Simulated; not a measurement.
Method: DFT PBE, scalar-relativistic, plane waves, PAW. Settings: cutoff 420 eV, Γ-centred meshes spaced at most about 0.3 Å⁻¹, and about 0.25 Å⁻¹ or finer for metals (2π included), Gaussian smearing. No spin polarisation.

These are static total energies at zero pressure.

Two forms of Al₂P₃ were relaxed alike.

A.

```yaml
crystal:
  lattice:
    - [3.37924, -1.71869, 0.00000]
    - [3.37924, 1.71869, 0.00000]
    - [-1.79944, 0.00000, 7.22360]
  atoms:
    - { symbol: Al, position: [0.38576, 0.38576, 0.19505] }
    - { symbol: Al, position: [0.61424, 0.61424, 0.80495] }
    - { symbol: P, position: [0.00000, 0.00000, 0.00000] }
    - { symbol: P, position: [0.27123, 0.27123, 0.60807] }
    - { symbol: P, position: [0.72877, 0.72877, 0.39193] }
```

B.

```yaml
crystal:
  lattice:
    - [3.46326, 0.00000, 0.00000]
    - [-1.73163, 2.99927, 0.00000]
    - [0.00000, 0.00000, 7.84179]
  atoms:
    - { symbol: Al, position: [0.33333, 0.66667, 0.18822] }
    - { symbol: Al, position: [0.66667, 0.33333, 0.81178] }
    - { symbol: P, position: [0.33333, 0.66667, 0.60122] }
    - { symbol: P, position: [0.66667, 0.33333, 0.39878] }
    - { symbol: P, position: [0.00000, 0.00000, 0.00000] }
```

Problem. Which is lower in energy, and by how much?

Solution. A is lower, by 154 meV/atom. A has space group C2/m (No. 12), 16.8 Å³/atom and no gap on its mesh; B has space group P-3m1 (No. 164), 16.3 Å³/atom and no gap. Counting P atoms around Al (those within 1.25 times the shortest such distance or 1.15 times the sum of covalent radii, 1.27 where that leaves under three), A and B both have Al 6. A holds P–P chains (shortest 2.32 Å); in B the shortest P–P distance is 2.55 Å, near bonding range too. The lower one is the more open, so pressure narrows the difference. Origin: A, invented, then shaken at random and relaxed again; B, invented.

In C2/m, P-3m1 an odd number of electrons in the primitive cell allows no gap without spin; a larger cell or a magnetic state could open one. Cells relaxed within their symmetry can be saddle points.
